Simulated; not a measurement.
Method: DFT PBE, scalar-relativistic, plane waves, PAW. All cells share a 420 eV cutoff and Γ-centred k meshes spaced at most about 0.3 Å⁻¹ (2π included). No spin polarisation.

Temperature and zero-point effects are left out.

Two relaxed structures of TiBrF3:

1.

Space group R3m:H (No. 160). a = 8.959 Å, b = 8.959 Å, c = 6.459 Å, α = 90.00°, β = 90.00°, γ = 120.00°
```json
{"atom": "Ti", "site": "3a", "symmetry": "3m", "x": "0.0000", "y": "0.0000", "z": "0.9615"}
{"atom": "Br", "site": "3a", "symmetry": "3m", "x": "0.0000", "y": "0.0000", "z": "0.5989"}
{"atom": "F", "site": "9b", "symmetry": ".m", "x": "0.5463", "y": "0.7732", "z": "0.7222"}
```

2.

Space group R3m:H (No. 160). a = 7.813 Å, b = 7.813 Å, c = 8.229 Å, α = 90.00°, β = 90.00°, γ = 120.00°
```
atom  site  symmetry       x       y       z
  Ti    3a        3m  0.0000  0.0000  0.0023
  Br    3a        3m  0.0000  0.0000  0.7173
   F    9b        .m  0.4213  0.2106  0.4065
```

Question: Which form is favoured at zero pressure, and by what margin per atom?

Answer: They are level within the accuracy (1 meV/atom apart, with cell 1 the lower in these runs). Cell 1 has space group R3m (No. 160), 29.9 Å³/atom and a gap of 3.58 eV on its mesh; cell 2 has space group R3m (No. 160), 29.0 Å³/atom and a gap of 3.63 eV. In cell 1, around Ti lie 3 F at 1.76 Å and 1 Br at 2.34 Å; Br is surrounded by 1 Ti at 2.34 Å; F is surrounded by 1 Ti at 1.76 Å. In cell 2, Ti has 3 F at 1.76 Å and 1 Br at 2.35 Å; around Br lies 1 Ti at 2.35 Å; F has 1 Ti at 1.76 Å. Both come from invented guesses. The lowest form computed isn't among them: it has space group P1 (No. 1), 29.1 Å³/atom and lies 4 meV/atom below the best shown.

No dispersion correction is applied, so the spacing and binding between layers, chains or molecules are poorly described (R3m at 29.9 Å³/atom, R3m at 29.0 Å³/atom), and this can change margins and order among such cells. Kohn–Sham gaps at this level usually fall short of measured ones. Cells relaxed within their symmetry can be saddle points. Some types were kept out of the candidates beforehand, so the set may lack a known form.
